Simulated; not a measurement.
Notes on BeAu

```
Be Au
1.0
     3.29647    0.00000    0.00000
    -1.64823    2.85483    0.00000
     0.00000    0.00000    5.35030
Be Au
2 2
Direct
  0.33333 0.66667 0.00000
  0.66667 0.33333 0.50000
  0.33333 0.66667 0.37770
  0.66667 0.33333 0.87770
```

The numbers come from plane-wave PAW DFT: PBE, no spin polarisation, 420 eV, 12×12×6 Γ-centred k points, fermi-dirac occupations (width 0.1 eV). Nothing was relaxed.

(1) Are the atoms at rest?

(2) Is there a gap?

(3) What is the formation energy?

(4) How is the charge shared?

(5) Is the cell too large or too small?

Origin: a known structure type with other elements, at an estimated volume, so it need not be a known compound. Caveats: atoms or cell far from equilibrium.

## Answers

(1) Nearly at rest: the largest force is 0.033 eV/Å.

(2) It is a metal, with about 0.99 states/eV a cell as the mean within 0.25 eV of the Fermi level.

(3) 0.93 eV an atom against the elements' usual phases (free molecules for gases, crystals otherwise, with no correction for O₂ or N₂), so at this geometry it isn't bound against them. Relaxing would lower it.

(4) Bader charges in e: Be +1.54, Au -1.54. In the mean Be gives up most and Au takes most.

(5) The pressure is 54.6 GPa (compression positive), so with the atoms held at these fractions the cell would first expand. The principal stresses 53.7, 55.0, 55.0 GPa differ, so its shape would change too.

Timing: the run behind this (4 atoms in its input) took 54 s of wall time on one thread (processor not recorded). The program was a development build.
